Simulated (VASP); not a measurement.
# Ti, band structure: which settings are enough?

Ti, Fm-3m (no. 225), 1 atom in the cell. RPBE; PAW potentials Ti_sv (PBE set). VASP 6.6.1.

Wanted: band energies at the path's corners within 0.1 eV.

What the run is for: bands; Route: KPOINTS_OPT.

Band energies at the path's corners: the two highest filled and two next bands alone, counted from the Fermi level of the mesh, whose own shifts they hold.

POSCAR:
```
Ti
1.0
    0.0000000000      2.0300000000      2.0300000000
    2.0300000000      0.0000000000      2.0300000000
    2.0300000000      2.0300000000      0.0000000000
Ti
1
Direct
    0.0000000000      0.0000000000      0.0000000000
```

The series start from Plane-wave cutoff (eV): 320; Smearing width (eV): 0.1; k-point mesh: 13 × 13 × 13; Precision mode (PREC): Accurate; Highest l that the mixer handles (LMAXMIX): 4; Electronic threshold (eV): 1e-6. Each series keeps the choices made before it, and each single choice may use up half of a tolerance.

## Plane-wave cutoff (eV)

| Plane-wave cutoff (eV) | Band energies at the path's corners, largest deviation (eV) |
|---|---|
| 220 | 0.12 |
| 280 | 0.10 |
| 320 | 0.09 |
| 360 | 0.06 |
| 440 | 0.01 |
| 550 (reference) | 0.00 |

## Smearing width (eV)

| Smearing width (eV) | Band energies at the path's corners, largest deviation (eV) |
|---|---|
| 0.4 | 0.04 |
| 0.3 | 0.04 |
| 0.2 | 0.03 |
| 0.15 | 0.02 |
| 0.1 | 0.01 |
| 0.05 (reference) | 0.00 |

These runs use the 13 × 13 × 13 mesh, and narrower widths need denser meshes.

## k-point mesh

| k-point mesh | Band energies at the path's corners, largest deviation (eV) |
|---|---|
| 5 × 5 × 5 | 0.03 |
| 6 × 6 × 6 | 0.03 |
| 8 × 8 × 8 | 0.01 |
| 10 × 10 × 10 | 0.00 |
| 13 × 13 × 13 | 0.00 |
| 15 × 15 × 15 | 0.00 |
| 18 × 18 × 18 | 0.00 |
| 22 × 22 × 22 | 0.00 |
| 26 × 26 × 26 (reference) | 0.00 |

## Precision mode (PREC)

| Precision mode (PREC) | Band energies at the path's corners, largest deviation (eV) | Time (s) |
|---|---|---|
| SingleN | 0.00 | 6.2 |
| Normal | 0.00 | 6.5 |
| Accurate (reference) | 0.00 | 11 |

## Highest l that the mixer handles (LMAXMIX)

| Highest l that the mixer handles (LMAXMIX) | Band energies at the path's corners, largest deviation (eV) | Time (s) |
|---|---|---|
| 4 | 0.00 | 6.2 |
| 2 | 0.00 | 6.2 |
| 6 | 0.00 | 6.6 |

## Electronic threshold (eV)

| Electronic threshold (eV) | Band energies at the path's corners, largest deviation (eV) | Time (s) |
|---|---|---|
| 0.001 | 0.00 | 5.2 |
| 0.0001 | 0.00 | 5.5 |
| 1e-5 | 0.00 | 5.8 |
| 1e-6 | 0.00 | 6.2 |
| 1e-7 (reference) | 0.00 | 6.6 |

## Question

The rows run from the loosest to the tightest (no order: highest l that the mixer handles). For each series: choose the loosest value from which every tighter one stays within half of the tolerance; where there is no order, keep the first row unless others stay within half of the tolerance and take at least 30 % less time, and then take the fastest.

## Answer

- Plane-wave cutoff (eV): 440
- Smearing width (eV): 0.4
- k-point mesh: 5 × 5 × 5
- Precision mode (PREC): SingleN
- Highest l that the mixer handles (LMAXMIX): 4
- Electronic threshold (eV): 0.001

## All choices together

| Input | Band energies at the path's corners, largest deviation (eV) |
|---|---|
| the program's defaults (naive) | 0.12 |
| chosen settings | 0.03 |
| reference settings throughout | 0.00 |

The tolerance is met.

## The input

INCAR:
```
SYSTEM = Ti
ALGO = Normal
EDIFF = 0.001
ENCUT = 440
GGA = RP
GGA_COMPAT = .False.
ISMEAR = 1
LASPH = .True.
LCHARG = .False.
LMAXMIX = 4
LREAL = .False.
LWAVE = .False.
NBANDS = 17
NELM = 120
PREC = SingleN
SIGMA = 0.4
```

KPOINTS:
```
Automatic mesh
0
Gamma
  5 5 5
  0 0 0
```

KPOINTS_OPT:
```
path GXWKGLUWLK,UX
12
line-mode
reciprocal
 0.0000000000  0.0000000000  0.0000000000  G
 0.5000000000  0.0000000000  0.5000000000  X

 0.5000000000  0.0000000000  0.5000000000  X
 0.5000000000  0.2500000000  0.7500000000  W

 0.5000000000  0.2500000000  0.7500000000  W
 0.3750000000  0.3750000000  0.7500000000  K

 0.3750000000  0.3750000000  0.7500000000  K
 0.0000000000  0.0000000000  0.0000000000  G

 0.0000000000  0.0000000000  0.0000000000  G
 0.5000000000  0.5000000000  0.5000000000  L

 0.5000000000  0.5000000000  0.5000000000  L
 0.6250000000  0.2500000000  0.6250000000  U

 0.6250000000  0.2500000000  0.6250000000  U
 0.5000000000  0.2500000000  0.7500000000  W

 0.5000000000  0.2500000000  0.7500000000  W
 0.5000000000  0.5000000000  0.5000000000  L

 0.5000000000  0.5000000000  0.5000000000  L
 0.3750000000  0.3750000000  0.7500000000  K

 0.6250000000  0.2500000000  0.6250000000  U
 0.5000000000  0.0000000000  0.5000000000  X
```

Commands:
```
cat potpaw_PBE.64/Ti_sv/POTCAR > POTCAR
mpirun -np 1 vasp_std > vasp.out
```

The chosen input took VASP 6.6.1 5.2 s on 1 core (AMD EPYC 9R45 (Zen 5)), a shared host.

## An input that fails: damping step far too long

It ends without the result that was asked for.

Changes against the starting input:
```
- ALGO = Normal
- NELM = 120
+ ALGO = Damped
+ NELM = 57
+ TIME = 4.0
```
